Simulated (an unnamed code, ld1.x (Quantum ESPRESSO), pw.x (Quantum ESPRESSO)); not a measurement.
# From atom to crystal: TM potential for hydrogen (H)

- Element: hydrogen
- Generator: ld1.x (Quantum ESPRESSO) 7.5
- Type: norm-conserving Troullier–Martins (Kleinman–Bylander form)
- Functional: PBE
- Relativity: scalar-relativistic
- Frozen core: none
- Valence charge: 1
- Reference configuration: 1s1
- Partial waves: 2p channel at 0.4 Ry: rc 1.05 bohr; 1s (bound): rc 1.30 bohr
- Local potential: the s channel
- Core correction: none

Atomic tests: cutoffs needed: 21 Ry and 35 Ry (the cutoffs (Ry, on a coarse ladder) from which the occupation-weighted sum of valence levels, in a spherical-Bessel basis at the reference potential, stays within 10 and 1 mRy of its value at 400 Ry); ghost test: no extra level below or beside the all-electron valence levels (p, s, d, f tested) (spherical-Bessel basis up to 400 Ry, 20 bohr box).

Crystal test: sc H in pw.x 7.5, no spin, 18³ k-points, Fermi–Dirac smearing 0.01 Ry, cutoffs 45/180 Ry. The reference is all-electron LAPW (unnamed code) with the same functional, mesh and smearing; V0 and B0 come from Birch–Murnaghan fits to the pressures at five volumes. Errors are pseudo minus all-electron; Δ is the rms difference of the E(V) curves that follow from these fits, minima aligned, over ±6 % about the mean V0. Mesh and smearing are coarse, so the numbers serve the comparison and aren't converged zero-temperature values; the lattice is a test structure that the element need not adopt.

All-electron: a0 = 1.457 Å (V0 = 3.09 Å³/atom), B0 = 101.5 GPa.

Problem. How far does the potential miss the all-electron equation of state?

Solution. mean pressure error (GPa): +0.66; a0 (Å): 1.460; a0 error (%): +0.21; B0 error (%): +0.1; Δ (meV/atom): 0.4.

| V (Å³/atom) | P all-electron (GPa) | P pseudo (GPa) |
| --- | --- | --- |
| 2.904 | 6.98 | 7.75 |
| 2.981 | 3.90 | 4.62 |
| 3.057 | 1.13 | 1.79 |
| 3.133 | -1.36 | -0.76 |
| 3.210 | -3.61 | -3.05 |

Problem. At the middle volume, how do free energy and pressure move when the wave cutoff is lowered (ecutrho kept at four times it)?

Solution.

```
cutoff (Ry)  shift of F (meV/atom)  shift of P (GPa)
         20                 +119.0            -11.87
         27                  +34.8             -5.41
         36                   +4.5             -1.20
```

The run at the middle volume (220 k-points, 5 iterations) took about 1 s on one core of a shared host (Neoverse-V1, 32 threads, 247 GiB, load 16).
